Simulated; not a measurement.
Put LiHfO2 in P6/mmm (No. 191): Li on 2c; Hf on 2e; O on 2e and 2d.

Level of theory: DFT PBE, scalar-relativistic, plane waves, PAW. Cutoff 420 eV, Γ-centred mesh, Gaussian smearing, no spin polarisation.

The zero of energy is the elements' standard structures at the same level (O₂ as a molecule); no fitted shifts are applied.

Problem. Predict the relaxed structure.

Solution.

Space group P6/mmm (No. 191). a = 3.580 Å, b = 3.580 Å, c = 8.869 Å, α = 90.00°, β = 90.00°, γ = 120.00°
```json
{"atom": "Li", "site": "2c", "symmetry": "-6m2", "x": "0.3333", "y": "0.6667", "z": "0.0000"}
{"atom": "Hf", "site": "2e", "symmetry": "6mm", "x": "0.0000", "y": "0.0000", "z": "0.6500"}
{"atom": "O", "site": "2e", "symmetry": "6mm", "x": "0.0000", "y": "0.0000", "z": "0.1326"}
{"atom": "O", "site": "2d", "symmetry": "-6m2", "x": "0.3333", "y": "0.6667", "z": "0.5000"}
```

Li is surrounded by 3 Li at 2.07 Å and 6 O at 2.38 Å; Hf is surrounded by 1 O at 1.93 Å, 6 O at 2.46 Å and 1 Hf at 2.66 Å; O on a site of symmetry 6mm is surrounded by 1 Hf at 1.93 Å, 1 O at 2.35 Å and 6 Li at 2.38 Å; around O on a site of symmetry -6m2 lie 3 O at 2.07 Å and 6 Hf at 2.46 Å. Another local minimum with the same sites may exist.

Problem. Where does its energy lie, and is it a metal?

Solution. The energy over the elements is −1.39 eV/atom and the gap on the 12×12×4 mesh of the 8-atom cell is 0 eV (a metal).

The last run used Gaussian smearing of 0.10 eV. Spin–orbit coupling, which can matter for Hf, is left out. Symmetry constrained the relaxation, so the result can be a saddle point. Another cell of LiHfO2 relaxed alike, in P4/mmm, lies 1.15 eV/atom lower, so this cell isn't the stable form at this level.

Wall times, where recorded: PBE single point (8 atoms), 5.9 s; PBE cell relaxation (3 runs, 4 to 8 atoms), 58 to 81 s each. They ran on one thread of Intel Xeon Platinum 8259CL (Skylake/Cascade Lake). Launch command: `dft run input.yaml --threads 1 --pin off --max-ram 2560MiB --backend cpu --events-out ev --progress --plain --runs-dir out`. Each time covers all that its run computed. The hosts were shared, and the program was a development build.
